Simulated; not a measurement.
input.yaml

```yaml
crystal:
  lattice:
    - [3.1312367539, 0.0, 0.0]
    - [0.0, 3.1312367539, 0.0]
    - [0.0, 0.0, 3.1312367539]
  atoms:
    - { symbol: Sn, position: [0.0, 0.0, 0.0] }
hamiltonian:
  xc: r2scan
  pseudopotentials:
    kind: paw
    paw:
      Sn: "pseudopotentials/Sn.paw"
basis:
  ecutwfc: 500
  fft_grid_basis: typed
kpoints:
  mp_grid: { grid: [12, 12, 12], shift: [0, 0, 0] }
magnetization:
  spin_polarized: false
scf:
  occupations: { method: fermi_dirac, width: 0.1 }
  lower_state_search: "off"
output:
  stress: true
```

Output

```
Engine: dft, x86_64-unknown-linux-gnu
Pseudopotentials: kind: paw
Pseudopotential: Sn, paw, valence charge 14, recommended cutoff 500 eV (meta_gga) 
Functional definition: r2SCAN
  parameter k0 = 0.174
  parameter k1 = 0.065
  parameter a1 = 4.9479
  exchange = r2scan_x(k0 = k0, k1 = k1, a1 = a1)
  correlation = r2scan_c
Crystal: 1 atoms, lattice volume = 30.701 Å³
Basis set: ecut = 500 eV, 751 PW (Γ), exchange–correlation on 96×96×96 points (64 copies of the dense FFT grid, shifted against one another)
Bands: 11, of which v1, the nominal top of the filled ones, is band 7 counted from 1 (6 counted from 0)
Symmetry: 48 space group operations
Space group: Pm-3m (ITA 221), of the structure as read, at distance tolerance 3.1e-5 Å
k-points: 84 of 1728
Non-local potential: Sn, projectors of the file, l = 0: 2, l = 1: 2, l = 2: 2, l = 3: 2
PAW form: soft (Blöchl's): semilocal exchange-correlation on the pseudo side does not see the compensation charge
PAW frozen core: Sn, regenerated for the run's functional (the file was generated under x = pbe(κ = 0.804, μ = 0.2195149727645171), c = pbe(β = 0.06672455060314922))
PAW one-centre angular grid: Sn, 590 points (default); XC on 249 of its mesh's 2787 points in the sphere
Initial density: superposition of atomic densities (neutral atoms: chi_scale 0, normalization atom), corrected by the library's trained network
Initial wavefunctions: pseudopotential atomic-orbital guess
Functional: x = r2scan, c = r2scan; τ floored in thin density (d = 2e-4 eV/Å³)
SCF iter   1: F=-6038.470785 eV  HF=-6038.466508 eV  |F-HF|=4.28e-3  |Δ(HF+E_count)|=         —  Δρ=4.84e-3  dr2=2.94e-3  dr2_τ=5.67e-4  ethr=1.77e-3  ⟨swp⟩=5.2  Hψ=5617  notcnv=0
SCF iter   2: F=-6038.470976 eV  HF=-6038.471024 eV  |F-HF|=4.87e-5  |Δ(HF+E_count)|=   4.52e-3  Δρ=2.49e-3  dr2=7.93e-4  dr2_τ=1.89e-5  ethr=2.10e-5  ⟨swp⟩=3.0  Hψ=2441  notcnv=0  defer=1
SCF iter   3: F=-6038.471061 eV  HF=-6038.471062 eV  |F-HF|=1.09e-6  |Δ(HF+E_count)|=   3.74e-5  Δρ=3.72e-4  dr2=1.99e-5  dr2_τ=1.75e-6  ethr=5.67e-6  ⟨swp⟩=2.0  Hψ=1095  notcnv=0  defer=1
SCF iter   4: F=-6038.471064 eV  HF=-6038.471063 eV  |F-HF|=1.35e-6  |Δ(HF+E_count)|=   1.14e-6  Δρ=5.41e-5  dr2=1.09e-6  dr2_τ=1.19e-8  ethr=1.42e-7  ⟨swp⟩=2.6  Hψ=1532  notcnv=0  defer=1
iter 5 did not close the SCF: its close was put off for the readings that it lacked (scf_convergence_deferred on its scf_iter line)
SCF iter   5: F=-6038.471064 eV  HF=-6038.471064 eV  |F-HF|=7.06e-9  |Δ(HF+E_count)|=   1.50e-6  Δρ=1.50e-5  dr2=7.75e-8  dr2_τ=8.78e-10  ethr=7.80e-9  ⟨swp⟩=2.0  Hψ=1102  notcnv=0  defer=1
SCF iter   6: F=-6038.471064 eV  HF=-6038.471064 eV  |F-HF|=5.37e-10  |Δ(HF+E_count)|=   1.35e-8  Δρ=2.16e-6  dr2=1.78e-9  dr2_τ=5.40e-11  ethr=5.54e-10  ⟨swp⟩=2.8  Hψ=3503  notcnv=0
SCF 1 converged in 6 iterations: F = -6038.471064 eV  dr2 = 1.78e-9
SCF converged after 6 iterations
Free energy (F): -6038.471064 eV
Harris-Foulkes:  -6038.471064 eV  (|F-HF|=5.37e-10)
Internal energy: -6038.445997 eV  (E = F + TS)
E sigma→0 (E₀):  -6038.458531 eV
Entropy (-TS):   -0.025068 eV (-25.068 meV/atom)
Fermi energy:    8.863780 eV
--- Per-component energies (eV) ---
  E_band       = -114.600946
  E_kinetic    = 185.283079
  E_local      = -953.073742  (includes V_loc(G=0)·N_el)
  E_nonlocal   = -32.900277
  E_hartree    = 573.377280
  E_xc         = -374.085352
  E_vxc        = -103.708383  (∫ρ·V_xc dr)
  E_paw        = -4159.087673  (= ΣΔE_a)
  E_vpaw       = -363.606818  (= ΣTr[D̂ρ^β])
  E_aug_tail   = -0.000000  (compensation charges beyond the density's cutoff)
  E_vtau       = 6.652273  (kinetic-family band-sum trace: ∫τ·v_τ [+ j·A + Jᵃ·Aᵃ] dr)
  E_ewald      = -1278.694631
  E_core_change = 0.735320  (= ΣΔE_core)
  E_smearing   = -0.025068  (= −TS)
  E_closure    = -0.000000  (closes the sum)
  Σ components = -6038.471064   (vs F -6038.471064, Δ=0.00e0)
--- Stress (GPa, compression-positive) ---
       -3.128874       0.000000       0.000000
        0.000000      -3.128874       0.000000
        0.000000       0.000000      -3.128874
  P = ⅓ Tr σ = -3.1289 GPa (-31.289 kbar)
```

Command:

```sh
dft run input.yaml --threads 1 --pin off --max-ram 3584MiB --backend cpu --events-out ev --progress --plain --runs-dir out
```

On 1 thread of Intel(R) Xeon(R) Platinum 8259CL CPU @ 2.50GHz (Skylake/Cascade Lake) (shared host) this took about 6.6 s of wall time and 6.6 s of CPU time.
